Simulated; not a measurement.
SnCl₂ in the 3R-MoS2 structure, relaxed with r2SCAN+rVV10: 4 runs, each a calculation of independent-particle optics. It is trigonal, R3m (No. 160); conventional cell a = 4.008 Å, c = 18.732 Å, 28.95 Å³ an atom. Sn is surrounded by 6 Cl at 2.87 Å; Cl is surrounded by 3 Sn at 2.87 Å. (Calculated; spin-unpolarised; the phase may be known or hypothetical.)

```
CELL_PARAMETERS angstrom
2.00393 1.15697 6.24385
-2.00393 1.15697 6.24385
0.00000 -2.31394 6.24385
ATOMIC_POSITIONS crystal
Sn 0.00008 0.00008 0.00008
Cl 0.42411 0.42411 0.42411
Cl 0.24247 0.24247 0.24247
```

On meshes this coarse, single peaks can be features of the mesh. No local fields, no excitons; the zone sum runs over the cells of the mesh, and ε∞ includes the bands left out of the spectrum. Up to four peaks are listed, those above 15 % of the tallest and inside the complete range; the four can differ from row to row. Rows marked drawn have settings drawn at random (some not listed).

| functional | k mesh | broadening (eV) | scissors (eV) | range (eV) | settings | direct gap on the mesh before scissors (eV) | ε∞ xx | ε∞ yy | ε∞ zz | complete up to (eV) | tallest peaks of mean ε₂ (eV) |
| --- | --- | --- | --- | --- | --- | --- | --- | --- | --- | --- | --- |
| PBE | 6×6×6 | 0.1 | 0.00 | 0–15 | chosen | 2.78 | 5.49 | 5.49 | 5.59 | 15.0 | 3.00 4.80 5.65 6.20 |
| r2SCAN | 6×6×6 | 0.1 | 0.00 | 0–15 | chosen | 2.98 | 5.08 | 5.08 | 5.09 | 15.0 | 5.10 6.05 6.30 6.65 |
| PBE | 6×6×6 | 0.1 | 0.76 (to HSE06) | 0–15 | chosen | 2.78 | 4.96 | 4.96 | 5.04 | 15.0 | 3.75 5.55 6.40 7.00 |
| PBEsol | 6×6×6 | 0.03 | 0.30 | 0–6 | drawn | 2.71 | 5.41 | 5.41 | 5.51 | 6.0 | 3.20 4.00 5.00 5.80 |

The fundamental gap is indirect (2.52 eV with PBE on 6×6×6); the table holds the direct one.

Spin-orbit coupling is left out.

Time and hardware: 4 timed runs behind this (inputs of 3 atoms) took 25 to 42 s of wall time each, on 4 threads of Arm Neoverse V1. Launch command: `dft run input.yaml --threads 4 --pin off --max-ram 3686MiB --backend cpu --events-out ev --progress --plain --runs-dir out`. The hosts were shared with other jobs. The program was a development build.
